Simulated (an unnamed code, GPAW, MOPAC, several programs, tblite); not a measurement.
## HfOSe (Janus 2H monolayer) from semi-empirical methods to plane-wave DFT

HfOSe (Janus 2H monolayer), relaxed with r2SCAN in the unnamed code, was computed with several methods. The sheet's in-plane cell has a = 3.359 Å, b = 3.359 Å (γ = 120.0°), and its outermost atoms lie 2.77 Å apart along the normal. Hf has 3 O at 2.15 Å and 3 Se at 2.67 Å; O has 3 Hf at 2.15 Å and 1 Se at 2.77 Å; Se has 3 Hf at 2.67 Å and 1 O at 2.77 Å. No spin polarisation and no zero-point or thermal motion; the cell was built from a prototype and may be hypothetical.

```
CELL_PARAMETERS angstrom
3.35914 0.00000 0.00000
-1.67957 2.90910 0.00000
0.00000 0.00000 30.50684
ATOMIC_POSITIONS crystal
Hf 0.33333 0.66667 0.30493
O 0.66667 0.33333 0.33554
Se 0.66667 0.33333 0.24458
```
Periodic in the plane only; c spans the vacuum.

Gaps and times are for a single point on this cell. Times are rough, from shared hosts (Arm Neoverse N1), and each method has its own mesh and cell size. PM7 (MOPAC): levels, charges or heat of formation failed a check of plausibility, so no values are given. PM6 (MOPAC), PM7 (MOPAC), GFN1-xTB (tblite), GFN2-xTB (tblite) treat a cluster of cells at its zone centre, which samples few k points: where these miss a band edge, the gap comes out too large for that reason alone. Gaps from k meshes are read at a limited set of points (mesh, symmetry points, PBE's band edges), so each method's own least gap may be somewhat smaller. xTB and the PM methods were fitted mostly to molecules, and can miss a solid's gap by electronvolts. Minimal bases can be far off for gaps. GLLB-SC's gap includes the derivative discontinuity. d marks a direct gap, i an indirect one (no mark: not told apart), a dash a value that wasn't computed or didn't pass its checks.

| method | kind | gap (eV) | atoms computed | processor time |
| --- | --- | --- | --- | --- |
| GFN1-xTB (tblite) | tight binding | 0.58 | 27 | |
| GFN2-xTB (tblite) | tight binding | 0.28 | 27 | |
| PM7 (MOPAC) | semi-empirical | – | 27 | |
| PM6 (MOPAC) | semi-empirical | 3.17 | 27 | |
| light PBE (260 eV and a coarse mesh) | light plane-wave | 0.58 i | 3 | 9.6 s |
| PBE/single zeta (GPAW) | small basis | 0.60 i | 3 | |
| PBE | semilocal | 0.58 i | 3 | 36 s |
| r2SCAN | semilocal | 0.85 i | 3 | 96 s |
| GLLB-SC (GPAW) | model potential | 1.16 | 3 | |

Against r2SCAN (0.85 eV) and with closed or daggered gaps left aside, the nearest gap at the points sampled is that of PBE/single zeta (GPAW) (-0.25 eV) and the farthest that of PM6 (MOPAC) (+2.32 eV). r2SCAN is only a yardstick of convenience: semilocal gaps usually lie below measured ones, which GLLB-SC and hybrids aim to mend.

No spin-orbit coupling is included; it can move band edges with weight on the heavy atoms by tenths of an eV.
